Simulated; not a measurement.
**Na2Te: relaxation of cell and atoms**

Level of theory: DFT, PBE, PAW with the program's default frozen-core files, scalar-relativistic.

Command: `dft run input.yaml --threads 1 --pin off --max-ram 3072MiB --backend cpu --events-out ev --progress --plain --runs-dir out` The run took 18 s on 1 thread of Arm Neoverse V1, on a shared host, peak memory 0.39 GiB.

```yaml
crystal:
  lattice:
    - [0.0, 3.4879687308, 3.4879687308]
    - [3.4879687308, 0.0, 3.4879687308]
    - [3.4879687308, 3.4879687308, 0.0]
  atoms:
    - { symbol: Te, position: [0.0, 0.0, 0.0] }
    - { symbol: Na, position: [0.25, 0.25, 0.25] }
    - { symbol: Na, position: [0.75, 0.75, 0.75] }
kpoints:
  mp_grid: { grid: [9, 9, 9] }
scf:
  occupations: { method: fermi_dirac, width: 0.03 }
hamiltonian:
  xc: pbe
  pseudopotentials: { kind: paw }
output:
  forces: true
  stress: true
  write_density: true
  write_potential: true
  elf: true
  volumetric_format: npy
relax:
  f_tol: 0.005
  max_steps: 80
  cell: {}
```

No spin–orbit coupling, which matters for the heavy atoms here.

The cell is built from the fluorite type as a first guess.

The cutoff is 420 eV; energies and pressures of the walk include the program's estimate of the Pulay term.

Each frame lists the cell vectors (Å), then Cartesian positions (Å); symmetry keeps all forces zero. Free energies count from the first step, -9955.4627 eV.

The walk took 5 evaluations in all; steps that aren't listed are left out.

Step 1: E = 0.0 meV, P = 3.93 GPa

```
cell 0.0000 3.4880 3.4880 3.4880 0.0000 3.4880 3.4880 3.4880 0.0000
Te    0.0000    0.0000    0.0000
Na    1.7440    1.7440    1.7440
Na    5.2320    5.2320    5.2320
```

Step 2:

```
cell 0.0000 3.6107 3.6107 3.6107 0.0000 3.6107 3.6107 3.6107 0.0000
Te    0.0000    0.0000    0.0000
Na    1.8054    1.8054    1.8054
Na    5.4161    5.4161    5.4161
```

Step 3: E = -145.5 meV, P = 0.18 GPa

```
cell 0.0000 3.6541 3.6541 3.6541 0.0000 3.6541 3.6541 3.6541 0.0000
Te    0.0000    0.0000    0.0000
Na    1.8270    1.8270    1.8270
Na    5.4811    5.4811    5.4811
```

Problem. Give the energy, pressure of step 2.

Solution. E = -133.8 meV, P = 0.96 GPa
```
Te    0.0000    0.0000    0.0000
Na    1.8054    1.8054    1.8054
Na    5.4161    5.4161    5.4161
```

Problem. How does the relaxation end?

Solution. It converges, with a = 7.329 Å, b = 7.329 Å, c = 7.329 Å, α = 90.00°, β = 90.00°, γ = 90.00° (conventional cell, space group Fm-3m). The last solve (on a basis chosen afresh for the final cell, so its energy is not quite comparable) gives E = -146.8 meV, P = 0.02 GPa:
```
cell 0.0000 3.6644 3.6644 3.6644 0.0000 3.6644 3.6644 3.6644 0.0000
Te    0.0000    0.0000    0.0000
Na    1.8322    1.8322    1.8322
Na    5.4966    5.4966    5.4966
```
